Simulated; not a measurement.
One input, then a changed one: TaP

First run: DFT, PBE, all-electron LAPW, non-relativistic.

Command: `dft run input.yaml --threads 2 --pin off --max-ram 5120MiB --backend cpu --events-out ev --progress --plain --runs-dir out` It took 57 s on 2 threads of AMD EPYC 9R45 96-Core Processor (Zen 5), on a shared host, peak memory 0.74 GiB.

```yaml
crystal:
  lattice:
    - [3.3198091737, 0.0, 0.0]
    - [-1.6599045869, 2.8750390802, 0.0]
    - [0.0, 0.0, 3.3356995145]
  atoms:
    - { symbol: Ta, position: [0.6666666667, 0.3333333333, 0.0] }
    - { symbol: P, position: [0.0, 0.0, 0.5] }
kpoints:
  mp_grid: { grid: [14, 14, 12] }
scf:
  occupations: { method: fermi_dirac, width: 0.05 }
hamiltonian:
  xc: pbe
  pseudopotentials:
    kind: all_electron
    lapw: { basis_error: 0.0005 }
    relativity: none
output:
  forces: true
  stress: true
  eigenvalues: true
relax:
  f_tol: 0.005
  max_steps: 20
  cell: {}
```

The cell comes from a relaxation on PAW files under the same functional, begun from a database entry that needn't be the ground state.

This run: no relativity, cell and atoms relaxed.

It converges in 34 SCF iterations over all geometries at a pressure of 0.00 GPa, ending at 16.56 Å³/atom.

The input is then changed:

```diff
 kpoints:
-  mp_grid: { grid: [14, 14, 12] }
+  mp_grid: { grid: [21, 21, 18] }
 scf:
```

Q: Predict the outcome of the changed run.

A: It converges in 34 SCF iterations over all geometries at a pressure of 0.00 GPa, ending at 16.56 Å³/atom, free energy +0.1 meV/atom against the first run's.
